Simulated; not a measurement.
NbW under changes of volume

One of the cells (19.235 Å³/atom); the others are scaled copies at fixed shape and fractional positions:

```
CELL_PARAMETERS angstrom
0.00000 2.67934 2.67934
2.67934 0.00000 2.67934
2.67934 2.67934 0.00000
ATOMIC_POSITIONS crystal
Nb 0.00000 0.00000 0.00000
W 0.50000 0.50000 0.50000
```

The cell was built by a generator and needn't be a form met in nature.

```yaml
Program: an electronic-structure code
Functional: PBE
Potentials_or_basis: built-in PAW
Cutoff: "420 eV (not typed: the program's choice for these potentials)"
k_mesh: 9 × 9 × 9
Occupations: fermi-dirac, width 0.05 eV
Spin: no spin polarisation
```

```tsv
volume (Å³/atom)	energy over the lowest point (meV/atom)	pressure (GPa)
18.081	39.70	11.9
18.465	16.73	7.5
18.850	3.84	3.5
19.235	0.00	-0.1
19.619	4.32	-3.3
20.004	16.00	-6.2
20.389	?	?
```

Task: What does the run at 20.389 Å³/atom give?

Result: Energy over the lowest point 34.31 meV/atom; pressure -8.9 GPa.

Worked out: A Birch-Murnaghan fit of order 3 (a polynomial in V^(-2/3)) to the other rows has its minimum at 19.22 Å³/atom with B0 = V·E''(V) = 170 GPa and B' = 4.3. It gives 34.28 meV/atom at 20.389 Å³/atom, against the run's 34.31, and -dE/dV = -8.9 GPa, against -8.9.

Energies are extrapolated to zero smearing.

Run times: 7 timed runs behind this (PBE single point; inputs of 2 atoms) took 1 to 1.4 s of wall time each (median 1.3 s), on one thread of Intel Xeon at 2.3 GHz. Launch command: `dft run input.yaml --threads 1 --pin off --max-ram 3584MiB --backend cpu --events-out ev --progress --plain --runs-dir out`. The hosts were shared, so the times are rough. The program was a development build.
